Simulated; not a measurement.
Level of theory: DFT PBE, scalar-relativistic, plane waves, PAW. All cells share a 420 eV cutoff and Γ-centred k meshes spaced at most about 0.3 Å⁻¹ (2π included). No spin polarisation in the final relaxations.

All energies are static (0 K, no zero-point motion).

Two forms of HfSn2O6 were relaxed alike.

A.

```yaml
crystal:
  lattice:
    - [3.56326, 0.00000, 0.00000]
    - [-1.78163, 3.08587, 0.00000]
    - [0.00000, 0.00000, 9.21864]
  atoms:
    - { symbol: Hf, position: [0.00000, 0.00000, 0.50000] }
    - { symbol: Sn, position: [0.66667, 0.33333, 0.83210] }
    - { symbol: Sn, position: [0.33333, 0.66667, 0.16790] }
    - { symbol: O, position: [0.00000, 0.00000, 0.74635] }
    - { symbol: O, position: [0.33333, 0.66667, 0.41677] }
    - { symbol: O, position: [0.66667, 0.33333, 0.08376] }
    - { symbol: O, position: [0.66667, 0.33333, 0.58323] }
    - { symbol: O, position: [0.00000, 0.00000, 0.25365] }
    - { symbol: O, position: [0.33333, 0.66667, 0.91624] }
```

B.

```yaml
crystal:
  lattice:
    - [-1.81406, 1.81406, 7.69458]
    - [1.81406, -1.81406, 7.69458]
    - [1.81406, 1.81406, -7.69458]
  atoms:
    - { symbol: Hf, position: [0.00000, 0.00000, 0.00000] }
    - { symbol: Sn, position: [0.66651, 0.66651, 0.00000] }
    - { symbol: Sn, position: [0.33349, 0.33349, 0.00000] }
    - { symbol: O, position: [0.75000, 0.25000, 0.50000] }
    - { symbol: O, position: [0.41725, 0.91725, 0.50000] }
    - { symbol: O, position: [0.08275, 0.58275, 0.50000] }
    - { symbol: O, position: [0.91725, 0.41725, 0.50000] }
    - { symbol: O, position: [0.58275, 0.08275, 0.50000] }
    - { symbol: O, position: [0.25000, 0.75000, 0.50000] }
```

Task: Which placement of the atoms is lower in energy, and by how much?

Result: A is lower, by 14 meV/atom. The two share one framework of sites and differ in which element sits where. A has Hf and Sn ordered on fluorite sites, space group P-3m1 (No. 164), 11.3 Å³/atom and a gap of 1.28 eV on its mesh; B has Hf and Sn ordered on fluorite sites, space group I4/mmm (No. 139), 11.3 Å³/atom and a gap of 0.48 eV. Counting O atoms around Hf and Sn (those within 1.25 times the shortest such distance or 1.15 times the sum of covalent radii), A and B both have Hf 8, Sn 8. In A, around Hf lie 8 O at 2.20–2.27 Å; around Sn lie 8 O at 2.20–2.32 Å; around O on its first site lie 3 Sn at 2.20 Å, 1 Hf at 2.27 Å and 6 O at 2.55–2.59 Å; 2 more sites not described. In B, Hf has 8 O at 2.22 Å; around Sn lie 8 O at 2.22–2.23 Å; around O on a site of symmetry -4m2 lie 4 Sn at 2.22 Å and 6 O at 2.57 Å; 1 more site not described. Both come from invented guesses.

These runs have no spin–orbit coupling, which can matter for Hf. Kohn–Sham gaps at this level usually fall short of measured ones. With atoms moved at random, P-3m1 came back. Other cells relaxed within their symmetry can be saddle points.

Run times: of two of the runs behind this (PBE cell relaxation; inputs of 9 atoms), the shorter took 66 s of wall time and the longer 6.1 min, on one thread of Intel Xeon at 2.7 GHz. Launch command: `dft run input.yaml --threads 1 --pin off --max-ram 2560MiB --backend cpu --events-out ev --progress --plain --runs-dir out`. The hosts were shared, and the program was a development build.
